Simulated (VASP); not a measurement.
# TiAl: spin susceptibility from a Zeeman field

TiAl, P4/mmm (no. 123), 2 atoms in the cell. LDA, Zeeman field on the spins; PAW potentials Ti_sv, Al (LDA set).

BEXT (eV): 0.005.

## Input

INCAR.step1:
```
SYSTEM = TiAl
ALGO = Normal
EDIFF = 1E-8
ENCUT = 600
GGA = CA
ISMEAR = -5
ISPIN = 2
LASPH = .TRUE.
LCHARG = .TRUE.
LMAXMIX = 4
LORBIT = 11
LREAL = .FALSE.
LWAVE = .FALSE.
MAGMOM = 2*0
NBANDS = 16
NELM = 200
PREC = Accurate
SIGMA = 0.1
VOSKOWN = 1
```

INCAR.step2, as INCAR.step1 but for:
```
- LCHARG = .TRUE.
+ BEXT = -0.005
+ ICHARG = 11
+ LCHARG = .FALSE.
```

INCAR.step3, as INCAR.step2 but for:
```
- BEXT = -0.005
+ BEXT = 0.005
```

INCAR.step4, as INCAR.step3 but for:
```
- BEXT = 0.005
- ICHARG = 11
+ BEXT = -0.005
+ ICHARG = 1
```

INCAR.step5, as INCAR.step4 but for:
```
- BEXT = -0.005
+ BEXT = 0.005
```

KPOINTS:
```
Automatic mesh
0
Gamma
  28 28 20
  0 0 0
```

POSCAR:
```
TiAl
1.0
    2.8373000000      0.0000000000      0.0000000000
    0.0000000000      2.8373000000      0.0000000000
    0.0000000000      0.0000000000      4.0591000000
Ti Al
1 1
Direct
    0.0000000000      0.0000000000      0.0000000000
    0.5000000000      0.5000000000      0.5000000000
```

Commands (each step's output is kept before the next begins):
```
cat potpaw_LDA.64/Ti_sv/POTCAR potpaw_LDA.64/Al/POTCAR > POTCAR
cp INCAR.step1 INCAR
mpirun -np 4 vasp_std > vasp.out
cp INCAR.step2 INCAR
mpirun -np 4 vasp_std > vasp.out
cp INCAR.step3 INCAR
mpirun -np 4 vasp_std > vasp.out
cp INCAR.step4 INCAR
mpirun -np 4 vasp_std > vasp.out
cp INCAR.step5 INCAR
mpirun -np 4 vasp_std > vasp.out
```

## Result

- Spin response (muB per atom per eV): 1.95
- Stoner enhancement: 2.12
- Spin susceptibility (1e-6 emu per mole of atoms): 63

Spin moment in the field:

| BEXT (eV) | Density fixed (muB) | Density relaxed (muB) |
|---|---|---|
| -0.005 | 0.0092 | 0.0195 |
| 0.005 | -0.0092 | -0.0195 |

BEXT raises the spin-up levels and lowers the spin-down ones by its value.

VASP 6.6.1 took 821 s on 4 cores (AMD EPYC 9R45 (Zen 5)), a shared host.
